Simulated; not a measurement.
The calculation used DFT PBE, scalar-relativistic, plane waves, PAW. Settings: cutoff 420 eV, Γ-centred meshes spaced at most about 0.3 Å⁻¹, and about 0.25 Å⁻¹ or finer for metals (2π included), Gaussian smearing. Spin is collinear.

Temperature and zero-point effects are left out.

Compare these two cells of V₂Te₆Mo, each relaxed at this level.

A. (opposed, unequal moments (V +0.8, Mo -0.7 μB) on the magnetic atoms, averaged by element; signs in the order of the file + + 0 0 0 0 0 0 −)

```xyz
9
Lattice="6.1820 0.0000 0.0000 -3.0910 5.3538 0.0000 0.0000 0.0000 7.8394" Properties=species:S:1:pos:R:3 pbc="T T T"
V     0.0000    3.5692    0.0000
V     3.0910    1.7846    0.0000
Te    4.0844    0.0000    6.0644
Te    1.0488    1.8165    6.0644
Te   -2.0422    3.5372    6.0644
Te    2.0976    0.0000    1.7750
Te   -1.0488    1.8165    1.7750
Te    2.0422    3.5372    1.7750
Mo    0.0000    0.0000    0.0000
```

B. (opposed, unequal moments (V +0.8, Mo -0.7 μB) on the magnetic atoms, averaged by element; signs in the order of the file + + 0 0 0 0 0 0 −)

```xyz
9
Lattice="3.0912 1.7847 7.7731 -3.0912 1.7847 7.7731 0.0000 -3.5694 7.7731" Properties=species:S:1:pos:R:3 pbc="T T T"
V     0.0000    0.0000   15.5464
V     0.0000    0.0000    7.7730
Te   -1.0487   -1.7529    9.5479
Te    2.0424   -0.0318    9.5479
Te   -0.9937    1.7846    9.5479
Te   -2.0424    0.0318   13.7715
Te    1.0487    1.7529   13.7715
Te    0.9937   -1.7846   13.7715
Mo    0.0000    0.0000    0.0000
```

Question: Which placement of the atoms is lower in energy, and by how much?

Answer: They are level within the accuracy (under 1 meV/atom apart). The two share one framework of sites and differ in which element sits where. A has space group P-31m (No. 162), 28.8 Å³/atom and no gap on its mesh; B has space group R-3 (No. 148), 28.6 Å³/atom and no gap. Counting Te atoms around Mo and V (those within 1.25 times the shortest such distance or 1.15 times the sum of covalent radii, 1.27 where that leaves under three), A and B both have V 6, Mo 6. In A, V is surrounded by 6 Te at 2.71 Å; Te is surrounded by 2 V at 2.71 Å and 1 Mo at 2.75 Å; Mo is surrounded by 6 Te at 2.75 Å. In B, around V lie 6 Te at 2.71 Å; Te has 2 V at 2.71 Å and 1 Mo at 2.75 Å; Mo is surrounded by 6 Te at 2.75 Å. Both come from invented guesses. The lowest form computed isn't among them: it has space group P-6m2 (No. 187), 32.3 Å³/atom and lies 52 meV/atom below the best shown.

For metals, differences of a few meV/atom aren't resolved. Weakly bound directions are ill-defined at this level, which has no dispersion term (P-31m, R-3), and this can change margins and order among such cells. Spin–orbit coupling, which can matter for Te, is left out. The magnetic state reached may not be the lowest. Cells relaxed within their symmetry can be saddle points.
